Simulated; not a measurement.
**Mg5CdSe6 (P-4m2) at 2 levels of theory**

One geometry, relaxed with PBE; plane waves with PAW potentials, scalar-relativistic. No spin polarisation. Gaps are the least over mesh and band path; pressure is positive in compression.

```xyz
12
Lattice="4.2701 0.0000 0.0000 0.0000 4.2701 0.0000 0.0000 0.0000 18.0273" Properties=species:S:1:pos:R:3 pbc="T T T"
Mg    0.0000    0.0000   11.9807
Mg    2.1350    2.1350   14.9487
Mg    2.1350    2.1350    3.0786
Mg    0.0000    0.0000    6.0466
Mg    2.1350    2.1350    9.0137
Cd    0.0000    0.0000    0.0000
Se    2.1350    0.0000   13.4647
Se    0.0000    2.1350   16.4202
Se    2.1350    0.0000    1.6071
Se    0.0000    2.1350    4.5626
Se    2.1350    0.0000    7.5301
Se    0.0000    2.1350   10.4972
```

```
level  cutoff (eV)  k mesh  gap (eV)  pressure (GPa)
  PBE          420   6×6×2      2.00             0.0
```

**Question.** What comes out on the same cell with LDA?

**Answer.**
```tsv
level	cutoff (eV)	k mesh	gap (eV)	pressure (GPa)
LDA	420	6×6×2	1.75	-3.1
```

The cell was found from a structure generator's guess, not taken from experiment.

Wall-clock times with 12 atoms in the input, where recorded: PBE cell relaxation, 6 min; LDA single point, 9.2 min; PBE single point, 11 min. They ran on one thread of Intel Xeon at 2.5 GHz (Skylake/Cascade Lake). This isn't a like-for-like benchmark. The hosts were shared, so the times are rough. The program was a development build.
